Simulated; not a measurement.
# Polymorphs of Hf7N

Method: DFT PBE, scalar-relativistic, plane waves, PAW. Settings: cutoff 420 eV, Γ-centred meshes spaced at most about 0.3 Å⁻¹, and about 0.25 Å⁻¹ or finer for metals (2π included), Gaussian smearing. No spin polarisation.

Energies over the elements count from the elements' standard structures at the same level (N₂ as a molecule), with no fitted energy shifts.

Temperature and zero-point effects are left out. Larger cells and other orderings weren't all tried, so the list isn't exhaustive. For metals, differences of a few meV/atom aren't resolved. These runs have no spin–orbit coupling, which can matter for Hf.

Invented guesses were relaxed alike, and ends that match in structure were merged. ΔE counts from the first row. Coordination counts Hf atoms around N (those within 1.25 times the shortest such distance or 1.15 times the sum of covalent radii, 1.27 where that leaves under three). The ends were matched against large subsets of the Crystallography Open Database and the Materials Project, so a missing match doesn't prove that a structure is unreported.

| # | reached from | type and space group | atoms | Å³/atom | coordination | ΔE (meV/atom) | gap on mesh (eV) | in databases |
| --- | --- | --- | --- | --- | --- | --- | --- | --- |
| 1 | a cell proposed by chemical analogy | P6_3/mmc (No. 194) | 16 | 20.0 | N 6 | 0 | 0.00 | no match |
| 2 | a cell proposed by chemical analogy | P-3m1 (No. 164) | 8 | 20.0 | N 6 | 29 | 0.00 | no match |
| 3 | a cell proposed by chemical analogy | R-3 (No. 148) | 8 | 20.2 | N 6 | 37 | 0.00 | no match |

The lowest: Space group P6_3/mmc (No. 194), hexagonal, a = 3.209 Å, c = 35.810 Å. Hf on a site of symmetry 3m is surrounded by 12 Hf at 3.13–3.21 Å; Hf on a site of symmetry -6m2 has 12 Hf at 3.13–3.21 Å; Hf on a second site of symmetry 3m has 3 N at 2.26 Å and 12 Hf at 3.18–3.21 Å; Hf on a third site of symmetry 3m has 12 Hf at 3.14–3.21 Å; N is surrounded by 6 Hf at 2.26 Å. Its energy over the elements is −0.43 eV/atom. It lies below the elements, which doesn't yet make it stable against other compounds or structures. An observed structure of this formula, if there is one, may be missing.

```
Hf N
1.0
     3.20901    0.00000    0.00000
    -1.60450    2.77908    0.00000
     0.00000    0.00000   35.81018
Hf N
14 2
Cartesian
  0.0000 1.8527 6.4242
  1.6045 0.9264 8.9525
  0.0000 1.8527 11.4809
  1.6045 0.9264 34.5082
  0.0000 1.8527 1.3020
  0.0000 1.8527 31.9249
  1.6045 0.9264 3.8853
  0.0000 1.8527 16.6031
  1.6045 0.9264 19.2071
  1.6045 0.9264 14.0198
  0.0000 1.8527 21.7904
  1.6045 0.9264 24.3293
  0.0000 1.8527 26.8576
  1.6045 0.9264 29.3860
  0.0000 0.0000 0.0000
  0.0000 0.0000 17.9051
```

The second: Space group P-3m1 (No. 164), trigonal, a = 3.203 Å, c = 18.049 Å. Around Hf on a site of symmetry 3m lie 3 N at 2.26 Å and 12 Hf at 3.19–3.20 Å; around Hf on a second site of symmetry 3m lie 12 Hf at 3.16–3.20 Å; around Hf on a third site of symmetry 3m lie 12 Hf at 3.16–3.20 Å; N is surrounded by 6 Hf at 2.26 Å; 1 more site not described. Counting Hf atoms around N, the first and the second both have N 6. Cells relaxed within their symmetry can be saddle points.

```cif
data_structure
_symmetry_space_group_name_H-M 'P 1'
_symmetry_Int_Tables_number 1
_cell_length_a 3.2027
_cell_length_b 3.2027
_cell_length_c 18.0495
_cell_angle_alpha 90.000
_cell_angle_beta 90.000
_cell_angle_gamma 120.000
_cell_volume 160.34
loop_
_atom_site_label
_atom_site_type_symbol
_atom_site_fract_x
_atom_site_fract_y
_atom_site_fract_z
_atom_site_occupancy
Hf1 Hf 0.33333 0.66667 0.07185 1
Hf2 Hf 0.66667 0.33333 0.92815 1
Hf3 Hf 0.66667 0.33333 0.21632 1
Hf4 Hf 0.33333 0.66667 0.35807 1
Hf5 Hf 0.33333 0.66667 0.78368 1
Hf6 Hf 0.66667 0.33333 0.64193 1
Hf7 Hf 0.00000 0.00000 0.50000 1
N1 N 0.00000 0.00000 0.00000 1
```

Some types were kept out of the candidates beforehand, so the set may lack a known form.
